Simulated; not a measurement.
H started on a Sr site next to Sr started in the widest void in rocksalt SrO, 65 atoms, charge 0

All numbers come from an electronic-structure code (PAW, plane waves, no spin–orbit coupling) at the single k point (¼, ¼, ¼) without its symmetry partners. The atoms were relaxed with PBEsol in a fixed cell; other functionals are single points on those atoms unless said otherwise. The valence top and gap of the host come from its small cell on a dense mesh, with the band extrema sought between the mesh points, lined up by the mean potential, PBEsol gap 3.20 eV, HSE06 gap 4.79 eV.

Cell: a = 10.245 Å, b = 10.245 Å, c = 10.245 Å, α = 90.00°, β = 90.00°, γ = 90.00°.

Nearest atoms after relaxation, from the placed atom (for vacancies from the middle of the vacant sites): Sr at 2.25 Å, Sr at 2.26 Å, Sr at 2.26 Å, Sr at 2.26 Å, O at 2.28 Å, O at 2.28 Å, O at 2.28 Å, O at 2.31 Å.

Chemical potentials μ are those of reference phases of the elements at zero temperature by the same functional (the usual solids, diamond for C, grey Sn, and the molecules H2, N2, O2, F2, Cl2, Br2 and S8).

| functional | E(defect) − E(host) − Σ nμ + q·E_VBM (eV) | monopole (eV) | alignment (eV) | formation energy at E_F = VBM (eV) | moment (μB) | wall time, shared host |
| --- | --- | --- | --- | --- | --- | --- |
| PBEsol | 2.29 | 0.00 | 0.00 | 2.29 | 1.0 | 24 s on NVIDIA GB300 (relaxation) |
| HSE06 | 2.73 | 0.00 | 0.00 | 2.73 | 1.0 | 52 s on NVIDIA GB300 |

HSE06 one-electron levels near the gap (the ten most localised at most), from the host's valence top:

| level (eV) | spin | filling | atoms sharing it | element of the atom with most weight |
| --- | --- | --- | --- | --- |
| -0.30 | down | 1.00 | 22.2 | spread |
| -0.30 | down | 1.00 | 22.2 | spread |
| -0.27 | down | 1.00 | 5.1 | O |
| -0.27 | down | 1.00 | 17.6 | O |
| -0.27 | down | 1.00 | 17.6 | O |
| -0.26 | up | 1.00 | 24.6 | spread |
| -0.16 | down | 1.00 | 12.2 | O |
| -0.16 | down | 1.00 | 12.2 | O |
| 0.62 | up | 1.00 | 6.7 | H |
| 3.05 | down | 0.00 | 4.2 | H |

All elements are taken at their own reference at once; growth conditions shift these energies, within the limits that competing phases set.

One k point and a cell of this size can leave errors of several tenths of an eV in such numbers.
